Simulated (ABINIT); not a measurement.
# TiP (F-43m) in ABINIT: reference runs

Aim: a first look at TiP with PBE, on the cell as given and on a disturbed one.

All numbers are computed with ABINIT 10.8.3 (patched build); they aren't measurements. Logs are shortened: lines on timing, memory, paths and dates and some standing lists are left out, and cuts for length are marked. The log counts tension as positive stress, the text compression.

## Step 1: The structure

The structure is cubic, space group F-43m (No. 216). The conventional cell has a = 5.551 Å, b = 5.551 Å, c = 5.551 Å, α = 90.00°, β = 90.00°, γ = 90.00°. Ti (site symmetry -43m) is surrounded by 4 P at 2.40 Å. P (site symmetry -43m) is surrounded by 4 Ti at 2.40 Å.

The cell was built by a generator and needn't be a form met in nature.

## Step 2: Single point, PBE

run.abi reads:

```
pp_dirpath "./"
pseudos "Ti.GGA_PBE-JTH.xml, P.GGA_PBE-JTH.xml"

acell 3*1.0 Angstrom
rprim
     0.0000000000     2.7753000000     2.7753000000
     2.7753000000     0.0000000000     2.7753000000
     2.7753000000     2.7753000000     0.0000000000
ntypat 2
znucl 22 15
natom 2
typat 1 2
xcart
     5.2445569137     5.2445569137     5.2445569137
     2.6222784568     2.6222784568     2.6222784568

ecut 20.0
pawecutdg 40.0
pawxcdev 0

kptopt 1
ngkpt 8 8 8
nshiftk 1
shiftk 0.0 0.0 0.0

ixc 11

nband 13
occopt 3
tsmear 0.00183747

nstep 100
tolvrs 1.0e-9

iomode 3
prtwf 0
prteig 0
prtebands 0
enunit 1
prtden 1
prtvha 1
prtvclmb 1
prtpot 1
```

Potentials or basis: JTH PAW PBE v2.0.

On the command line:

```bash
> abinit run.abi > log 2>&1
```

run.abo:

```text
.Version 10.8.3 of ABINIT
 Symmetries : space group F-4 3 m (#216); Bravais cF (face-center cubic)
================================================================================
 Values of the parameters that define the memory need of the present run
     intxc =       0    ionmov =       0      iscf =      17    lmnmax =      18
     lnmax =       6     mgfft =      30  mpssoang =       3    mqgrid =    3001
     natom =       2  nloc_mem =       2    nspden =       1   nspinor =       1
    nsppol =       1      nsym =      24    n1xccc =       1    ntypat =       2
    occopt =       3   xclevel =       2
       mpw =        1249          nfft =       27000          nkpt =          29
 PAW method is used; the additional fine FFT grid is defined by:
   mgfftf=        45    nfftf =     91125
================================================================================
================================================================================

--------------------------------------------------------------------------------
------------- Echo of variables that govern the present computation ------------
--------------------------------------------------------------------------------
 -outvars: echo values of preprocessed input variables --------
            acell      1.8897261259E+00  1.8897261259E+00  1.8897261259E+00 Bohr
              amu      4.78800000E+01  3.09737620E+01
             ecut      2.00000000E+01 Hartree
           enunit           1
              ixc          11
         kptrlatt        8    0    0      0    8    0      0    0    8
          kptrlen      5.93353882E+01
            natom           2
            nband          13
            ngfft          30      30      30
          ngfftdg          45      45      45
             nkpt          29
            nstep         100
             nsym          24
           ntypat           2
           occopt           3
        pawecutdg      4.00000000E+01 Hartree
         pawxcdev           0
        prtebands           0
           prteig           0
           prtpot           1
         prtvclmb           1
           prtvha           1
            prtwf           0
            rprim      0.0000000000E+00  2.7753000000E+00  2.7753000000E+00
                       2.7753000000E+00  0.0000000000E+00  2.7753000000E+00
                       2.7753000000E+00  2.7753000000E+00  0.0000000000E+00
          spgroup         216
           tolvrs      1.00000000E-09
           tsmear      1.83747000E-03 Hartree
            typat      1  2
           useylm           1
           xangst      2.7752999981E+00  2.7752999981E+00  2.7752999981E+00
                       1.3876499981E+00  1.3876499981E+00  1.3876499981E+00
            xcart      5.2445569137E+00  5.2445569137E+00  5.2445569137E+00
                       2.6222784551E+00  2.6222784551E+00  2.6222784551E+00
             xred      4.9999999966E-01  4.9999999966E-01  4.9999999966E-01
                       2.4999999966E-01  2.4999999966E-01  2.4999999966E-01
            znucl       22.00000   15.00000

================================================================================

 chkinp: Checking input parameters for consistency.

================================================================================
== DATASET  1 ==================================================================

--- !DatasetInfo
iteration_state: {dtset: 1, }
dimensions: {natom: 2, nkpt: 29, mband: 13, nsppol: 1, nspinor: 1, nspden: 1, mpw: 1249, }
cutoff_energies: {ecut:  20.0, pawecutdg:  40.0, }
electrons: {nelect:   1.70000000E+01, charge:   0.00000000E+00, occopt:   3.00000000E+00, tsmear:   1.83747000E-03, }
meta: {optdriver: 0, ionmov: 0, optcell: 0, iscf: 17, paral_kgb: 0, }
...

 Exchange-correlation functional for the present dataset will be:
  GGA: Perdew-Burke-Ernzerhof functional - ixc=11
  J.P.Perdew, K.Burke, M.Ernzerhof, PRL 77, 3865 (1996)

 Real(R)+Recip(G) space primitive vectors, cartesian coordinates (Bohr,Bohr^-1):
 R(1)=  0.0000000  5.2445569  5.2445569  G(1)= -0.0953369  0.0953369  0.0953369
 R(2)=  5.2445569  0.0000000  5.2445569  G(2)=  0.0953369 -0.0953369  0.0953369
 R(3)=  5.2445569  5.2445569  0.0000000  G(3)=  0.0953369  0.0953369 -0.0953369
 Unit cell volume ucvol=  2.8850703E+02 bohr^3
 Angles (23,13,12)=  6.00000000E+01  6.00000000E+01  6.00000000E+01 degrees

 Coarse grid specifications (used for wave-functions):

 getcut: wavevector=  0.0000  0.0000  0.0000  ngfft=  30  30  30
         ecut(hartree)=     20.000   => boxcut(ratio)=   2.01140

 Fine grid specifications (used for densities):

 getcut: wavevector=  0.0000  0.0000  0.0000  ngfft=  45  45  45
         ecut(hartree)=     40.000   => boxcut(ratio)=   2.08369

--- Pseudopotential description ------------------------------------------------
- pspini: atom type   1  psp file is ./Ti.GGA_PBE-JTH.xml
 Pseudopotential format is: paw10
 basis_size (lnmax)=  6 (lmn_size= 18), orbitals=   0   0   1   1   2   2
 Spheres core radius: rc_sph= 2.30802695
 Shapefunction is BESSEL type: shapef(r,l)=aa(1,l)*jl(q(1,l)*r)+aa(2,l)*jl(q(2,l)*r)
 Radius for shape functions =  2.01037111
 Compensation charge density is not taken into account in XC energy/potential

- pspini: atom type   2  psp file is ./P.GGA_PBE-JTH.xml
 Pseudopotential format is: paw10
 basis_size (lnmax)=  4 (lmn_size=  8), orbitals=   0   0   1   1
 Spheres core radius: rc_sph= 1.60765221
 Shapefunction is SIN type: shapef(r)=[sin(pi*r/rshp)/(pi*r/rshp)]**2
 Radius for shape functions =  1.60765221
 Compensation charge density is not taken into account in XC energy/potential

   4.40975592E+02                                ecore*ucvol(ha*bohr**3)
--------------------------------------------------------------------------------

================================================================================

--- !BeginCycle
iteration_state: {dtset: 1, }
solver: {iscf: 17, nstep: 100, nline: 4, wfoptalg: 10, }
tolerances: {tolvrs: 1.00E-09, }
...

     iter   Etot(hartree)      deltaE(h)  residm     nres2
 ETOT  1  -64.901571919944    -6.490E+01 2.569E+00 2.241E+01
 ETOT  2  -65.371041482418    -4.695E-01 9.233E-02 1.061E+01
 ETOT  3  -65.354213903832     1.683E-02 2.644E-02 1.181E+00
 ETOT  4  -65.354834959647    -6.211E-04 1.438E-02 2.399E-01
 ETOT  5  -65.354779035383     5.592E-05 1.876E-03 2.672E-02
 ETOT  6  -65.354736123948     4.291E-05 2.874E-03 7.142E-03
 ETOT  7  -65.354729615622     6.508E-06 3.385E-03 6.752E-05
 ETOT  8  -65.354730293022    -6.774E-07 8.442E-04 3.871E-05
 ETOT  9  -65.354730242336     5.069E-08 1.982E-04 4.282E-06
 ETOT 10  -65.354730236723     5.613E-09 9.849E-05 9.972E-08
 ETOT 11  -65.354730237446    -7.234E-10 2.842E-05 2.062E-08
 ETOT 12  -65.354730237437     9.777E-12 1.601E-05 3.653E-09
 ETOT 13  -65.354730237434     2.700E-12 3.475E-06 2.657E-10

 At SCF step   13       nres2   =  2.66E-10 < tolvrs=  1.00E-09 =>converged.

 Cartesian components of stress tensor (hartree/bohr^3)
  sigma(1 1)= -5.87573579E-06  sigma(3 2)=  0.00000000E+00
  sigma(2 2)= -5.87573579E-06  sigma(3 1)=  0.00000000E+00
  sigma(3 3)= -5.87573579E-06  sigma(2 1)=  0.00000000E+00

--- !ResultsGS
iteration_state: {dtset: 1, }
comment   : Summary of ground state results
lattice_vectors:
- [  0.0000000,   5.2445569,   5.2445569, ]
- [  5.2445569,   0.0000000,   5.2445569, ]
- [  5.2445569,   5.2445569,   0.0000000, ]
lattice_lengths: [   7.41692,    7.41692,    7.41692, ]
lattice_angles: [ 60.000,  60.000,  60.000, ] # degrees, (23, 13, 12)
lattice_volume:   2.8850703E+02
convergence: {deltae:  2.700E-12, res2:  2.657E-10, residm:  3.475E-06, diffor: null, }
etotal    :  -6.53547302E+01
entropy   :   0.00000000E+00
fermie    :   2.08148051E-01
cartesian_stress_tensor: # hartree/bohr^3
- [ -5.87573579E-06,   0.00000000E+00,   0.00000000E+00, ]
- [  0.00000000E+00,  -5.87573579E-06,   0.00000000E+00, ]
- [  0.00000000E+00,   0.00000000E+00,  -5.87573579E-06, ]
pressure_GPa:   1.7287E-01
xred      :
- [  5.0000E-01,   5.0000E-01,   5.0000E-01, Ti]
- [  2.5000E-01,   2.5000E-01,   2.5000E-01,  P]
cartesian_forces: # hartree/bohr
- [ -7.21992802E-30,   6.41771380E-30,  -5.61549957E-30, ]
- [  7.21992802E-30,  -6.41771380E-30,   5.61549957E-30, ]
force_length_stats: {min:   1.11735512E-29, max:   1.11735512E-29, mean:   1.11735512E-29, }
...

 Integrated electronic density in atomic spheres:
 ------------------------------------------------
 Atom  Sphere_radius  Integrated_density
    1        2.30803         10.14491529
    2        1.60765          1.63013627

================================================================================

 ----iterations are completed or convergence reached----

 Mean square residual over all n,k,spin=   10.544E-09; max=  34.749E-07
 reduced coordinates (array xred) for    2 atoms
       0.499999999663      0.499999999663      0.499999999663
       0.249999999663      0.249999999663      0.249999999663
 rms dE/dt=  5.5178E-29; max dE/dt=  1.3463E-28; dE/dt below (all hartree)
    1       0.000000000000      0.000000000000      0.000000000000
    2       0.000000000000      0.000000000000     -0.000000000000

 cartesian coordinates (angstrom) at end:
    1      2.77529999813102     2.77529999813102     2.77529999813102
    2      1.38764999813102     1.38764999813102     1.38764999813102

 cartesian forces (hartree/bohr) at end:
    1     -0.00000000000000     0.00000000000000    -0.00000000000000
    2      0.00000000000000    -0.00000000000000     0.00000000000000
 frms,max,avg= 6.4510528E-30 7.2199280E-30   0.000E+00  0.000E+00  0.000E+00 h/b

 cartesian forces (eV/Angstrom) at end:
    1     -0.00000000000000     0.00000000000000    -0.00000000000000
    2      0.00000000000000    -0.00000000000000     0.00000000000000
 frms,max,avg= 3.3172647E-28 3.7126363E-28   0.000E+00  0.000E+00  0.000E+00 e/A
 length scales=  1.889726125908  1.889726125908  1.889726125908 bohr
              =  1.000000000000  1.000000000000  1.000000000000 angstroms
 Fermi (or HOMO) energy (eV) =   5.66400   Average Vxc (eV)=  -9.57618
 Eigenvalues (   eV  ) for nkpt=  29  k points:
 kpt#   1, nband= 13, wtk=  0.00195, kpt=  0.0000  0.0000  0.0000 (reduced coord)
 -51.78636  -28.03889  -28.03889  -28.03889   -5.43286    2.95014    2.95014    2.95014
   6.13054    6.13054    9.25075   10.44608   10.44608
 prteigrs : prtvol=0 or 1, do not print more k-points.

--- !EnergyTerms
iteration_state     : {dtset: 1, }
comment             : Components of total free energy in Hartree
kinetic             :  1.02318383294919E+01
hartree             :  1.72981054862245E+01
xc                  : -5.47467304510376E+00
Ewald energy        : -4.15227644906730E+01
psp_core            :  1.52847432301690E+00
local_psp           : -4.90942210609461E+01
PAW spherical_terms :  1.67911755427366E+00
internal            : -6.53541229037159E+01
'-kT*entropy'       : -6.08963146458244E-04
total_energy        : -6.53547318668624E+01
total_energy_eV     : -1.77839285183172E+03
...

--- !EnergyTermsDC
iteration_state     : {dtset: 1, }
comment             : '"Double-counting" decomposition of free energy'
band_energy         : -9.50813003012770E+00
Ewald energy        : -4.15227644906730E+01
psp_core            :  1.52847432301690E+00
xc_dc               : -1.67804288796091E+01
PAW spherical_terms :  9.28727803105347E-01
internal            : -6.53541212742876E+01
'-kT*entropy'       : -6.08963146458244E-04
total_energy_dc     : -6.53547302374340E+01
total_energy_dc_eV  : -1.77839280749271E+03
...

--- !EnergyTermsWithPAWCore
iteration_state     : {dtset: 1, }
comment             : 'Components of total free energy, including PAW core contributions'
Total energy        : -1.19594737354258E+03
Total energy DC     : -1.19594737191316E+03
Total energy (eV)   : -3.25433859113338E+04
Total energy DC (eV): -3.25433858669948E+04
...

 Cartesian components of stress tensor (hartree/bohr^3)
  sigma(1 1)= -5.87573579E-06  sigma(3 2)=  0.00000000E+00
  sigma(2 2)= -5.87573579E-06  sigma(3 1)=  0.00000000E+00
  sigma(3 3)= -5.87573579E-06  sigma(2 1)=  0.00000000E+00

-Cartesian components of stress tensor (GPa)         [Pressure=  1.7287E-01 GPa]
- sigma(1 1)= -1.72870115E-01  sigma(3 2)=  0.00000000E+00
- sigma(2 2)= -1.72870115E-01  sigma(3 1)=  0.00000000E+00
- sigma(3 3)= -1.72870115E-01  sigma(2 1)=  0.00000000E+00

== END DATASET(S) ==============================================================
================================================================================

 -outvars: echo values of variables after computation  --------
            acell      1.8897261259E+00  1.8897261259E+00  1.8897261259E+00 Bohr
           etotal     -6.5354730237E+01
            fcart     -7.2199280222E-30  6.4177137975E-30 -5.6154995728E-30
                       7.2199280222E-30 -6.4177137975E-30  5.6154995728E-30
            rprim      0.0000000000E+00  2.7753000000E+00  2.7753000000E+00
                       2.7753000000E+00  0.0000000000E+00  2.7753000000E+00
                       2.7753000000E+00  2.7753000000E+00  0.0000000000E+00
           strten     -5.8757357872E-06 -5.8757357872E-06 -5.8757357872E-06
                       0.0000000000E+00  0.0000000000E+00  0.0000000000E+00
           xangst      2.7752999981E+00  2.7752999981E+00  2.7752999981E+00
                       1.3876499981E+00  1.3876499981E+00  1.3876499981E+00
             xred      4.9999999966E-01  4.9999999966E-01  4.9999999966E-01
                       2.4999999966E-01  2.4999999966E-01  2.4999999966E-01
 Calculation completed.
```

Run time: 17 s. Hardware: 1 thread of Arm Neoverse V2, shared host; peak memory 0.12 GiB.

Results:

| Item | Value |
| --- | --- |
| Free energy | -1778.3928 eV |
| Pressure | 0.2 GPa |
| Band gap on the k mesh | none (metal or under the smearing width) |
| Valence electrons inside the program's atomic spheres | Ti 10.14; P 1.63 |

(Continued in part 2 of 2.)
